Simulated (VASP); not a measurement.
Write the native input for VASP 6.6.1 that does the following.

```
Task                   : single point
Functional             : PBEsol
Potentials or basis    : VASP PAW PBE potentials, release 64 (Ru_pv, P)
Cutoff                 : 520 eV
k mesh                 : 15 × 15 × 15
Occupations            : fermi-dirac, width 0.08 eV
Spin                   : no spin polarisation
Dipole correction      : no
Further INCAR settings : ALGO = Normal; EDIFF = 1e-06; NBANDS = 16
```

The structure of PRu lies in POSCAR:

```
PRu
1.0
    0.0000000000      2.4363556583      2.4363556583
    2.4363556583      0.0000000000      2.4363556583
    2.4363556583      2.4363556583      0.0000000000
Ru P
1 1
Direct
    0.0000000000      0.0000000000      0.0000000000
    0.5000000000      0.5000000000      0.5000000000
```

Measurements of this composition are mostly on another form, of space group No. 62.

One way to write it, as run:

INCAR

```
SYSTEM = PRu
PREC = Accurate
ENCUT = 520
EDIFF = 1E-6
ISMEAR = -1
SIGMA = 0.08
LREAL = .FALSE.
LASPH = .TRUE.
NELM = 100
ALGO = Normal
ISIF = 2
LWAVE = .FALSE.
LCHARG = .FALSE.
GGA = PS
NBANDS = 16
```

KPOINTS

```
regular mesh
0
G
  15 15 15
  0 0 0
```

Potentials or basis: VASP PAW PBE potentials, release 64 (Ru_pv, P).

Command:

```console
$ cat potpaw_PBE.64/Ru_pv/POTCAR potpaw_PBE.64/P/POTCAR > POTCAR
$ mpirun -np 1 vasp_std > vasp.out
```

It gave:

- Pressure: -6.6 GPa
- Band gap on the k mesh: none (metal or under the smearing width)

Caveat: the PAW data sets were made with another functional, which shifts forces and pressure a little.

Wall time 48 s on 1 thread of Intel(R) Xeon(R) Platinum 8488C (Sapphire Rapids), with other jobs on the host, peak memory 0.19 GiB.
